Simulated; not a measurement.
# Pressure against volume in Mg3CdSe2O2

It was reached by relaxing an invented guess, and it needn't be the stable form of this composition.

Computed with DFT PBE, scalar-relativistic, plane waves, PAW. Plane waves to 420 eV, an 8×8×4 mesh through Γ for the 8-atom cell and 0.02 eV Gaussian smearing; no spin polarisation.

Space group P-4m2 (No. 115). a = 3.890 Å, b = 3.890 Å, c = 9.814 Å, α = 90.00°, β = 90.00°, γ = 90.00°
```
atom  site  symmetry       x       y       z
  Mg    1a      -4m2  0.0000  0.0000  0.0000
  Mg    2f      2mm. 0.5000  0.5000  0.8475
  Cd    1d      -4m2  0.0000  0.0000  0.5000
  Se    2g      2mm. 0.5000  0.0000  0.6799
   O    2g      2mm. 0.5000  0.0000  0.0623
```

The cell was set to several volumes, with shape and atoms relaxed at each where symmetry leaves them free. Pressure is positive in compression, and energies count from the lowest row.

```
row  V (Å³/atom)  P (GPa)  ΔE (meV/atom)  gap on mesh (eV)
  1       16.334    11.71           72.8              1.69
  2       16.891        ?              ?                 ?
  3       17.448     4.93           16.2              1.38
  4       18.004     2.26            3.8              1.24
  5       18.561    -0.02            0.0              1.11
  6       19.118    -1.97            3.5              0.99
  7       19.675    -3.64           13.4              0.88
  8       20.417    -5.50           34.7              0.74
```

Question: Find B = −V·ΔP/ΔV from rows 4 and 6 and from rows 1 and 3, and from the two its slope B′ and its value B0 at zero pressure.

Answer: Rows 4 and 6 give −(18.004 + 19.118)/2 × (-1.97 − (2.26))/(19.118 − 18.004) = 70.5 GPa at a mean pressure of 0.14 GPa. Rows 1 and 3 give −(16.334 + 17.448)/2 × (4.93 − (11.71))/(17.448 − 16.334) = 102.8 GPa at a mean pressure of 8.32 GPa. So B′ = (102.8 − 70.5)/(8.32 − (0.14)) = 3.95 and B0 = 70.5 − 3.95 × (0.14) = 69.9 GPa. A third-order Birch–Murnaghan fit to all the energies gives B0 = 70.3 GPa and B′ = 4.2.

Question: Estimate the pressure and energy of row 2.

Answer: From row 5, V0 = 18.561 × (1 + (-0.02)/69.9) = 18.556 Å³/atom. Murnaghan's form P = (B0/B′)·[(V0/V)^B′ − 1] gives (69.9/3.95) × [(18.556/16.891)^3.95 − 1] = 7.96 GPa; the computed pressure is 8.05 GPa, so the estimate is off by -0.09 GPa. The work of compression from row 3, with the mean of the two pressures, gives ΔE = 16.2 + (7.96 + 4.93)/2 × (17.448 − 16.891)/160.2 × 1000 = 38.6 meV/atom (1 eV/Å³ = 160.2 GPa); the computed value is 38.6 meV/atom.

Question: Fit the gap against pressure through the other rows and estimate it at the computed pressure of row 2.

Answer: Over the 7 rows the mean pressure is 1.1100 GPa and the mean gap is 1.147 eV. The sums of products of deviations are S_xx = 205.3 and S_xy = 11.24, so the slope is 11.24/205.3 = 0.05475 (r = 1.00, rms misfit 0.03 eV). At 8.05 GPa the line gives 1.147 + (0.05475) × (8.05 − 1.1100) = 1.53 eV. The computed value is 1.53 eV, so the line is off by 0.00 eV, no more than the largest miss among the fitted rows (0.05 eV).

Kohn–Sham gaps at this level usually fall short of measured ones. All volumes keep the k mesh of the relaxed cell. A later test with randomly moved atoms came back to the same energy, though modes that don't fit the test's cell weren't probed.

Wall-clock times with 8 atoms in the input, where recorded: PBE cell relaxation (2 runs), 29 s to 2.8 min each; PBE fixed-volume relaxation (7 runs), 2.2 to 3.7 min each. They ran on one thread of Arm Neoverse V1. Launch command: `dft run input.yaml --threads 1 --pin off --max-ram 2560MiB --backend cpu --events-out ev --progress --plain --runs-dir out`. Each time covers all that its run computed. The hosts were shared, so the times are rough. The program was a development build.
